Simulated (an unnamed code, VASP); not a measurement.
## Cross-check of Al26CoN27 (Co_Al) between VASP and the unnamed code

One calculation is typed for both programs; each brings its own data sets. How far apart do they land? Of the first pair: The structure shown is the start of the unnamed-code relaxation below; VASP solves that cell, so the two are compared at the walk's first step.

Method: plane waves, with VASP 6.6.1 beside it; r2SCAN, in the unnamed code.

## Step 1: The starting structure

The cell holds 54 atoms: 26 Al, 27 N and 1 Co. Cell: a = 9.269 Å, b = 9.269 Å, c = 9.269 Å, α = 60.0°, β = 60.0°, γ = 60.0°. It derives from AlN (AlN (F-43m)). Nearest the centre at fractional (0.333, 0.667, 0.667): Co54 at 0.05 Å, N35 at 1.89 Å, N44 at 1.89 Å, N41 at 1.92 Å, N43 at 1.94 Å, Al15 at 3.06 Å, Al13 at 3.06 Å, Al7 at 3.06 Å. The cell carries charge −2.

As a file:

```
Al N Co
1.0
     0.00000    6.55419    6.55419
     6.55419    0.00000    6.55419
     6.55419    6.55419    0.00000
Al N Co
26 27 1
Direct
  0.99563 0.00309 0.00443
  0.00393 0.99534 0.33048
  0.99556 0.00605 0.66533
  0.00145 0.33205 0.99470
  0.00383 0.33524 0.32704
  0.99991 0.33315 0.67219
  0.00214 0.66282 0.99653
  0.99808 0.66149 0.33575
  0.99365 0.67041 0.66842
  0.33656 0.99927 0.99406
  0.33802 0.99459 0.33187
  0.32960 0.00611 0.66692
  0.32847 0.33677 0.99742
  0.33225 0.32820 0.33882
  0.33439 0.33871 0.66152
  0.32731 0.66884 0.00414
  0.33956 0.66468 0.32941
  0.67066 0.99519 0.99735
  0.66688 0.99886 0.33911
  0.67116 0.99962 0.66844
  0.67270 0.32879 0.99950
  0.66580 0.32948 0.33966
  0.66773 0.32958 0.66358
  0.66782 0.66823 0.00367
  0.67283 0.66621 0.32910
  0.67256 0.66595 0.66189
  0.08630 0.08791 0.07958
  0.07814 0.08379 0.42218
  0.08373 0.08895 0.74905
  0.07998 0.41587 0.08107
  0.07829 0.41537 0.41750
  0.07724 0.41844 0.75008
  0.08787 0.75243 0.07792
  0.08282 0.75520 0.41117
  0.08354 0.74650 0.75615
  0.41620 0.08511 0.07748
  0.41391 0.08461 0.41252
  0.41643 0.07733 0.75427
  0.41266 0.41305 0.08707
  0.41948 0.41220 0.41369
  0.41696 0.41245 0.75600
  0.42218 0.74564 0.08477
  0.41967 0.74903 0.41085
  0.41216 0.74869 0.75601
  0.75169 0.07836 0.08852
  0.74529 0.08385 0.41510
  0.75570 0.08388 0.74515
  0.75422 0.41242 0.08000
  0.74912 0.42045 0.41962
  0.75005 0.42207 0.74462
  0.75036 0.75255 0.08675
  0.74768 0.75229 0.42156
  0.74737 0.75595 0.74607
  0.33749 0.67003 0.66209
```

## Step 2: unnamed code: relaxation, r2SCAN

The unnamed code runs on its PAW soft_1 files.

The two programs are compared at the cell with which this relaxation starts, whose forces are those of its first step.

The input, input.yaml:

```yaml
crystal:
  lattice:
    - [0.0, 6.55418986, 6.55418986]
    - [6.55418986, 0.0, 6.55418986]
    - [6.55418986, 6.55418986, 0.0]
  atoms:
    - { symbol: Al, position: [0.0, 0.0, 0.0] }
    - { symbol: "N", position: [0.08333333, 0.08333333, 0.08333333] }
    - { symbol: Al, position: [0.0, 0.0, 0.33333333] }
    - { symbol: "N", position: [0.08333333, 0.08333333, 0.41666667] }
    - { symbol: Al, position: [0.0, 0.0, 0.66666667] }
    - { symbol: "N", position: [0.08333333, 0.08333333, 0.75] }
    - { symbol: Al, position: [0.0, 0.33333333, 0.0] }
    - { symbol: "N", position: [0.08333333, 0.41666667, 0.08333333] }
    - { symbol: Al, position: [0.0, 0.33333333, 0.33333333] }
    - { symbol: "N", position: [0.08333333, 0.41666667, 0.41666667] }
    - { symbol: Al, position: [0.0, 0.33333333, 0.66666667] }
    - { symbol: "N", position: [0.08333333, 0.41666667, 0.75] }
    - { symbol: Al, position: [0.0, 0.66666667, 0.0] }
    - { symbol: "N", position: [0.08333333, 0.75, 0.08333333] }
    - { symbol: Al, position: [0.0, 0.66666667, 0.33333333] }
    - { symbol: "N", position: [0.08333333, 0.75, 0.41666667] }
    - { symbol: Al, position: [0.0, 0.66666667, 0.66666667] }
    - { symbol: "N", position: [0.08333333, 0.75, 0.75] }
    - { symbol: Al, position: [0.33333333, 0.0, 0.0] }
    - { symbol: "N", position: [0.41666667, 0.08333333, 0.08333333] }
    - { symbol: Al, position: [0.33333333, 0.0, 0.33333333] }
    - { symbol: "N", position: [0.41666667, 0.08333333, 0.41666667] }
    - { symbol: Al, position: [0.33333333, 0.0, 0.66666667] }
    - { symbol: "N", position: [0.41666667, 0.08333333, 0.75] }
    - { symbol: Al, position: [0.33333333, 0.33333333, 0.0] }
    - { symbol: "N", position: [0.41666667, 0.41666667, 0.08333333] }
    - { symbol: Al, position: [0.33333333, 0.33333333, 0.33333333] }
    - { symbol: "N", position: [0.41666667, 0.41666667, 0.41666667] }
    - { symbol: Al, position: [0.33333333, 0.33333333, 0.66666667] }
    - { symbol: "N", position: [0.41666667, 0.41666667, 0.75] }
    - { symbol: Al, position: [0.33333333, 0.66666667, 0.0] }
    - { symbol: "N", position: [0.41666667, 0.75, 0.08333333] }
    - { symbol: Al, position: [0.33333333, 0.66666667, 0.33333333] }
    - { symbol: "N", position: [0.41666667, 0.75, 0.41666667] }
    - { symbol: Co, position: [0.33333333, 0.66666667, 0.66666667], spin: 2.0 }
    - { symbol: "N", position: [0.41666667, 0.75, 0.75] }
    - { symbol: Al, position: [0.66666667, 0.0, 0.0] }
    - { symbol: "N", position: [0.75, 0.08333333, 0.08333333] }
    - { symbol: Al, position: [0.66666667, 0.0, 0.33333333] }
    - { symbol: "N", position: [0.75, 0.08333333, 0.41666667] }
    - { symbol: Al, position: [0.66666667, 0.0, 0.66666667] }
    - { symbol: "N", position: [0.75, 0.08333333, 0.75] }
    - { symbol: Al, position: [0.66666667, 0.33333333, 0.0] }
    - { symbol: "N", position: [0.75, 0.41666667, 0.08333333] }
    - { symbol: Al, position: [0.66666667, 0.33333333, 0.33333333] }
    - { symbol: "N", position: [0.75, 0.41666667, 0.41666667] }
    - { symbol: Al, position: [0.66666667, 0.33333333, 0.66666667] }
    - { symbol: "N", position: [0.75, 0.41666667, 0.75] }
    - { symbol: Al, position: [0.66666667, 0.66666667, 0.0] }
    - { symbol: "N", position: [0.75, 0.75, 0.08333333] }
    - { symbol: Al, position: [0.66666667, 0.66666667, 0.33333333] }
    - { symbol: "N", position: [0.75, 0.75, 0.41666667] }
    - { symbol: Al, position: [0.66666667, 0.66666667, 0.66666667] }
    - { symbol: "N", position: [0.75, 0.75, 0.75] }
  host:
    repeats: [3, 3, 3]
    atoms:
      - { symbol: Al, position: [0.0, 0.0, 0.0] }
      - { symbol: "N", position: [0.25, 0.25, 0.25] }
total_charge: -2
basis:
  ecutwfc: 500
  xc_grid: 2
hamiltonian:
  xc: r2scan
  pseudopotentials: { kind: paw, paw: { folder: soft_1 } }
kpoints:
  mp_grid: { grid: [1, 1, 1], shift: [0.25, 0.25, 0.25] }
magnetization:
  spin_polarized: true
  initial_magnetization: 2
  spin_locking: { lock_magnetization: hard }
scf:
  occupations: { method: fixed }
  max_iter: 100
output:
  forces: true
  charged_corrections:
    epsilon: 4.64
    static_epsilon: 8.51
    defect_position: [0.333333, 0.666667, 0.666667]
relax:
  f_tol: 0.02
  max_steps: 80
  random_displacement: { amplitude: 0.05, seed: 561 }
checkpoint:
  write: "../qm2_M2.relax.run"
  compress: false
  write_wavefunctions: true
  write_every: 100000
```

Started as:

```bash
$ dft run input.yaml --threads 4 --pin off --max-ram 7536MiB --backend cpu --events-out ev --progress --plain --runs-dir out
```

Numbers of over 12 decimals in the logs are rounded to 6 here.

Output:

```text
Warning: This run holds its total moment fixed (magnetization.spin_locking.lock_magnetization: hard) and mixes its density by anderson or broyden (scf.mixing.algorithm, typed or taken by auto). Slabs with a fixed moment have converged under broyden above another state at the same moment, at the default mixing steps and at smaller ones, and under scf.lower_state_search: standard, light or off a state that such a mixer [...]
Engine: dft, aarch64-unknown-linux-gnu
Pseudopotentials: kind: paw
Pseudopotential: Al, paw, valence charge 3, recommended cutoff 500 eV (meta_gga), soft_1/Al.paw
Pseudopotential: N, paw, valence charge 5, recommended cutoff 500 eV (meta_gga), soft_1/N.paw
Pseudopotential: Co, paw, valence charge 17, recommended cutoff 500 eV (meta_gga), soft_1/Co.paw
Functional definition: r2SCAN
  parameter k0 = 0.174
  parameter k1 = 0.065
  parameter a1 = 4.9479
  exchange = r2scan_x(k0 = k0, k1 = k1, a1 = a1)
  correlation = r2scan_c
Crystal: 54 atoms, lattice volume = 563.102 Å³
Basis set: ecut = 500 eV, 14331 PW (Γ), exchange–correlation on 144×144×144 points (8 copies of the dense FFT grid, shifted against one another)
Bands: 171, of which v1, the nominal top of the filled ones, is band 116 counted from 1 (115 counted from 0)
Symmetry: 1 space group operations
k-points: 1
Non-local potential: Al, projectors of the file, l = 0: 2, l = 1: 2, l = 2: 1
Non-local potential: N, projectors of the file, l = 0: 2, l = 1: 2, l = 2: 1
Non-local potential: Co, projectors of the file, l = 0: 3, l = 1: 2, l = 2: 3, l = 3: 1
PAW form: soft (Blöchl's): semilocal exchange-correlation on the pseudo side does not see the compensation charge
PAW frozen core: Al, regenerated for the run's functional (the file was generated under x = pbe(κ = 0.804, μ = 0.219515), c = pbe(β = 0.066725))
PAW frozen core: N, regenerated for the run's functional (the file was generated under x = pbe(κ = 0.804, μ = 0.219515), c = pbe(β = 0.066725))
PAW frozen core: Co, regenerated for the run's functional (the file was generated under x = pbe(κ = 0.804, μ = 0.219515), c = pbe(β = 0.066725))
PAW one-centre angular grid: Al, 302 points (default); XC on 160 Gauss nodes
PAW one-centre angular grid: N, 302 points (default); XC on 160 Gauss nodes
PAW one-centre angular grid: Co, 590 points (default); XC on 160 Gauss nodes
Initial density: superposition of atomic densities (chi_scale 0.1, normalization cell, long waves kept (reshape's long-wave potential 0.25 eV rms))
Starting moments: Σ|m| = 2 μB on 1 of 54 sites
Initial wavefunctions: pseudopotential atomic-orbital guess
Functional: x = r2scan, c = r2scan; τ floored in thin density (d = 2e-4 eV/Å³)
SCF iter   1: F=—  HF=-29658.165962 eV  |F-HF|=—  |Δ(HF+E_count)|=         —  Δρ=8.49e-2 (↑7.00e-2 ↓8.49e-2)  dr2=1.56e2  dr2_τ=3.38e0  dr2_m=1.23e0  M=2.000 μB ∫|m|=2.024 μB  β_m=1.20  ethr=3.10e-3  ⟨swp⟩=5.0  Hψ=1083  notcnv=0  defer=100
preconditioner: auto → Resta (q_TF=auto, 2.353 Å⁻¹)  ε∞=3.5  [insulator: Δε(μ)=0.090 eV  Ē_g=14.843 eV  n_scr=136 (ndim 8)  ℏωp=23.4 eV  f_vac=0.000  ε∞_Penn≈3.5]
spin=Collinear: Resta preconditioning applied to the charge; magnetization (m = ρ↑ − ρ↓) channel mixes plain (no charge-response kernel on spin).
SCF iter   2: F=—  HF=-29632.844636 eV  |F-HF|=—  |Δ(HF+E_count)|=    2.53e1  Δρ=6.42e-2 (↑3.45e-2 ↓6.42e-2)  dr2=4.59e1  dr2_τ=3.09e-1  dr2_m=3.07e0  M=2.000 μB ∫|m|=3.550 μB  β_m=1.20  ethr=3.10e-3  ⟨swp⟩=3.5  Hψ=621  notcnv=0  defer=103  κ⁻¹=1.0e0(r=1)
SCF iter   3: F=—  HF=-29630.690479 eV  |F-HF|=—  |Δ(HF+E_count)|=    2.15e0  Δρ=4.37e-2 (↑2.53e-2 ↓4.37e-2)  dr2=2.77e1  dr2_τ=1.12e-1  dr2_m=1.08e0  M=2.000 μB ∫|m|=2.291 μB  β_m=1.20  ethr=3.10e-3  ⟨swp⟩=3.0  Hψ=603  notcnv=0  defer=104  κ⁻¹=1.1e-1(r=2)
SCF iter   4: F=—  HF=-29629.316295 eV  |F-HF|=—  |Δ(HF+E_count)|=    1.37e0  Δρ=1.54e-2 (↑1.52e-2 ↓1.54e-2)  dr2=3.24e0  dr2_τ=3.81e-2  dr2_m=1.87e-2  M=2.000 μB ∫|m|=2.515 μB  β_m=1.20  ethr=3.10e-3  ⟨swp⟩=2.0  Hψ=599  notcnv=0  defer=100  κ⁻¹=7.8e-3(r=3)
SCF iter   5: F=—  HF=-29629.737202 eV  |F-HF|=—  |Δ(HF+E_count)|=   4.21e-1  Δρ=1.03e-2 (↑9.18e-3 ↓1.03e-2)  dr2=1.06e0  dr2_τ=1.44e-2  dr2_m=1.91e-2  M=2.000 μB ∫|m|=2.759 μB  β_m=1.20  ethr=1.39e-3  ⟨swp⟩=2.0  Hψ=367  notcnv=0  defer=103  κ⁻¹=1.8e-3(r=4)
[...]
atom  50  N      0.00543452     0.00130869    -0.00730496
  atom  51  Al    -0.01370455     0.00079845     0.00874586
  atom  52  N     -0.00202733     0.00027061     0.00214796
  atom  53  Al    -0.00341812     0.00928975    -0.00186902
  atom  54  N      0.00081590    -0.00078717    -0.00510989
  max |Σ_I F_I| component: 8.37e-3 eV/Å
--- Charged-cell corrections in eV (Makov–Payne, q = -2.000 e, ε = 8.510) ---
  F (periodic)     = -29632.591310  (uncorrected; the corrections below are reported, never added to it)
  E_corr1          = +1.183667  (monopole, q²α_M/2εL)
  F Makov-Payne    = -29631.407643  (F + E_corr1; no measured alignment; for a localised charge, not one spread in a band: unchecked)
  no potential alignment in this run, which stands beside a crystal: run the host's input off dft write-host-input, and read the two finished runs by dft place-levels (neither reads a slab, a wire or a sheet, whose cell leaves a vacuum)
--- Band table (eV) ---
  k-point 0 ↑: bands = [... 112 lower, 8.9432, 8.9537, 9.2560, 9.2635, 9.7100, 11.9422, 12.0211, 12.0216, ... 51 higher]
  k-point 0 ↓: bands = [... 112 lower, 10.0283, 10.0334, 10.4934, 11.7705, 11.7721, 11.9644, 12.1530, 12.3068, ... 51 higher]
--- Relaxed structure (11 steps of the walk, 10 accepted, 0 SCFs on fresh bases) ---
  F+E_penalty+E_count = -29632.59131020 eV   max|allowed force component| = 1.627e-2 eV/Å
  atoms:
    - { symbol: Al, position: [0.000626594, -0.00101048, -0.00128064] }
    - { symbol: N, position: [0.083475, 0.083205, 0.082949] }
    - { symbol: Al, position: [0.000811393, -0.00126163, 0.333476] }
    - { symbol: N, position: [0.083053, 0.084113, 0.415743] }
    - { symbol: Al, position: [0.00199516, -0.00476136, 0.666903] }
    - { symbol: N, position: [0.083069, 0.084016, 0.749565] }
    - { symbol: Al, position: [0.000819234, 0.333745, -0.00153606] }
    - { symbol: N, position: [0.083057, 0.416000, 0.083842] }
    - { symbol: Al, position: [-0.000252587, 0.332704, 0.332448] }
    - { symbol: N, position: [0.083438, 0.416383, 0.416134] }
    - { symbol: Al, position: [-0.000299022, 0.332642, 0.666488] }
    - { symbol: N, position: [0.082801, 0.415734, 0.749432] }
    - { symbol: Al, position: [0.0019596, 0.667205, -0.00501921] }
    - { symbol: N, position: [0.083064, 0.749841, 0.083751] }
    - { symbol: Al, position: [-0.00029243, 0.666748, 0.332391] }
    - { symbol: N, position: [0.082793, 0.749709, 0.415481] }
    - { symbol: Al, position: [0.00272292, 0.666877, 0.666592] }
    - { symbol: N, position: [0.063911, 0.755603, 0.755283] }
    - { symbol: Al, position: [0.335172, -0.000769496, -0.00101832] }
    - { symbol: N, position: [0.416337, 0.084160, 0.083879] }
    - { symbol: Al, position: [0.334266, -0.00480406, 0.334777] }
    - { symbol: N, position: [0.416939, 0.084043, 0.415708] }
    - { symbol: Al, position: [0.334083, -0.00149933, 0.666622] }
    - { symbol: N, position: [0.416276, 0.084183, 0.748883] }
    - { symbol: Al, position: [0.334282, 0.334919, -0.00503124] }
    - { symbol: N, position: [0.416919, 0.415980, 0.083762] }
    - { symbol: Al, position: [0.333798, 0.332650, 0.332394] }
    - { symbol: N, position: [0.416774, 0.415729, 0.415485] }
    - { symbol: Al, position: [0.333965, 0.335647, 0.666593] }
    - { symbol: N, position: [0.422687, 0.396792, 0.755317] }
    - { symbol: Al, position: [0.334070, 0.666968, -0.00175627] }
    - { symbol: N, position: [0.416259, 0.749170, 0.083944] }
    - { symbol: Al, position: [0.333946, 0.666860, 0.335514] }
    - { symbol: N, position: [0.422707, 0.755664, 0.396517] }
    - { symbol: Co, position: [0.339739, 0.672580, 0.671860] }
    - { symbol: N, position: [0.425133, 0.758033, 0.757658] }
    - { symbol: Al, position: [0.666236, -0.000834737, -0.00110166] }
    - { symbol: N, position: [0.750395, 0.083323, 0.083061] }
    - { symbol: Al, position: [0.666060, -0.00100558, 0.333289] }
    - { symbol: N, position: [0.750295, 0.083228, 0.416096] }
    - { symbol: Al, position: [0.666325, -0.000756981, 0.667782] }
    - { symbol: N, position: [0.751216, 0.084151, 0.748972] }
    - { symbol: Al, position: [0.666055, 0.333555, -0.00127803] }
    - { symbol: N, position: [0.750278, 0.416386, 0.082957] }
    - { symbol: Al, position: [0.665807, 0.333737, 0.333480] }
    - { symbol: N, position: [0.751165, 0.415991, 0.415745] }
    - { symbol: Al, position: [0.662249, 0.335009, 0.666907] }
    - { symbol: N, position: [0.751090, 0.415981, 0.749581] }
    - { symbol: Al, position: [0.666314, 0.668082, -0.00101878] }
    - { symbol: N, position: [0.751229, 0.749257, 0.083887] }
    - { symbol: Al, position: [0.662207, 0.667192, 0.334845] }
    - { symbol: N, position: [0.751106, 0.749879, 0.415706] }
    - { symbol: Al, position: [0.665563, 0.666978, 0.666625] }
    - { symbol: N, position: [0.751277, 0.749181, 0.748880] }
```

It took 4.9 min on 4 threads of Arm Neoverse V1, shared host; peak memory 1.9 GiB.

(Part 1 of 2 ends here.)

[Lines on the potential files, build, host, timing and source positions are cut from VASP's logs without a mark.]

[Logs are printed without paths, hosts, clocks, repeated set-up lines and the standing remarks that a program may print on its own settings, such as how far it seeks lower states.]

[Hosts, paths, dates, database ids (printed as entryN), source tags and the programs' standing remarks are cut or masked in the printed files.]

[VASP runs that did not converge can be left out without a line of their own.]
